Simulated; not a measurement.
## Convergence notes, G0W0 on BeI2 (3R-MoS2 type)

BeI2 built on the 3R-MoS2 prototype, relaxed with r2SCAN+rVV10; one-shot G0W0 without spin-orbit coupling. Spin-unpolarised throughout. Whether this structure exists isn't addressed.

```cif
data_structure
_symmetry_space_group_name_H-M 'R3m:H'
_symmetry_Int_Tables_number 160
_cell_length_a 3.7847
_cell_length_b 3.7847
_cell_length_c 21.0097
_cell_angle_alpha 90.000
_cell_angle_beta 90.000
_cell_angle_gamma 120.000
_cell_volume 260.63
loop_
_atom_site_label
_atom_site_type_symbol
_atom_site_symmetry_multiplicity
_atom_site_Wyckoff_symbol
_atom_site_fract_x
_atom_site_fract_y
_atom_site_fract_z
_atom_site_occupancy
Be1 Be 3 a 0.00000 0.00000 0.00001 1
I1 I 3 a 0.33333 0.66667 0.08078 1
I2 I 3 a 0.00000 0.00000 0.25255 1
```

Gaps are read over the mesh points alone. G0W0 here is at a finite number of bands, screening cutoff and k mesh, not at the basis limit.
```csv
start,potentials,frequency model,mesh,empty bands,screening cutoff (eV),Kohn-Sham gap (eV),G0W0 gap (eV),rough cost
PBE,PAW,contour deformation,4×4×4,141,80,1.37,2.24,2.6 core-minutes
PBE,PAW,contour deformation,4×4×4,326,140,1.37,2.40,11 core-minutes
PBE,PAW,contour deformation,4×4×4,600,210,1.37,2.47,50 core-minutes
HSE06,PAW,contour deformation,4×4×4,326,140,2.09,2.72,17 core-minutes
LDA,PAW,contour deformation,4×4×4,326,140,1.35,2.32,11 core-minutes
r2SCAN,PAW,contour deformation,4×4×4,326,140,1.70,2.61,13 core-minutes
```

The quasiparticle gap on this mesh is 2.47 eV (T to L), against 1.37 eV from PBE: +1.10 eV. Renormalisation factors Z lie between 0.75 and 0.79.

Raising bands and cutoff together moves the gap by +0.16 eV (80 to 140 eV), then +0.07 eV (140 to 210 eV); the last step is still large, so the basis limit isn't reached. Starting from HSE06 (2.09 eV against PBE's 1.37 eV) gives 2.72 eV, +0.32 eV from G0W0@PBE at the same screening cutoff. Starting from LDA (1.35 eV against PBE's 1.37 eV) gives 2.32 eV, -0.08 eV from G0W0@PBE at the same screening cutoff. Starting from r2SCAN (1.70 eV against PBE's 1.37 eV) gives 2.61 eV, +0.21 eV from G0W0@PBE at the same screening cutoff. r2SCAN runs take a wave cutoff of 500 eV.

Hardware used for the timed runs behind this: 2 threads of Arm Neoverse V2. The hosts were shared with other jobs. The program was a development build.
